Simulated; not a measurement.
The calculation used an electronic-structure code, DFT PBE, scalar-relativistic, plane waves, PAW. Settings: cutoff 420 eV, Γ-centred meshes spaced at most about 0.3 Å⁻¹, and about 0.25 Å⁻¹ or finer for metals (2π included), Gaussian smearing. No spin polarisation.

All energies are static (0 K, no zero-point motion).

Compare these two cells of Mg3BeS, each relaxed at this level.

A. Space group P-6m2 (No. 187), hexagonal, a = 3.952 Å, c = 7.211 Å. Mg on a site of symmetry 3m is surrounded by 3 S at 2.75 Å, 4 Mg at 3.08 Å and 3 Be at 3.08 Å; Mg on a site of symmetry -6m2 is surrounded by 3 Be at 2.28 Å and 6 Mg at 3.08 Å; Be has 3 Mg at 2.28 Å and 6 Mg at 3.08 Å; S is surrounded by 6 Mg at 2.75 Å.

B. Space group P-31m (No. 162), trigonal, a = 7.310 Å, c = 4.190 Å. Around Mg lie 1 Be at 2.45 Å and 2 S at 2.65 Å; Be is surrounded by 2 Be at 2.05–2.14 Å and 3 Mg at 2.45 Å; S is surrounded by 6 Mg at 2.65 Å.

Question: Which would you expect to be lower, and how large is the difference?

Answer: B is lower, by 91 meV/atom. A has space group P-6m2 (No. 187), 19.5 Å³/atom and no gap on its mesh; B has space group P-31m (No. 162), 19.4 Å³/atom and no gap. Both come from invented guesses.

Cells relaxed within their symmetry can be saddle points.
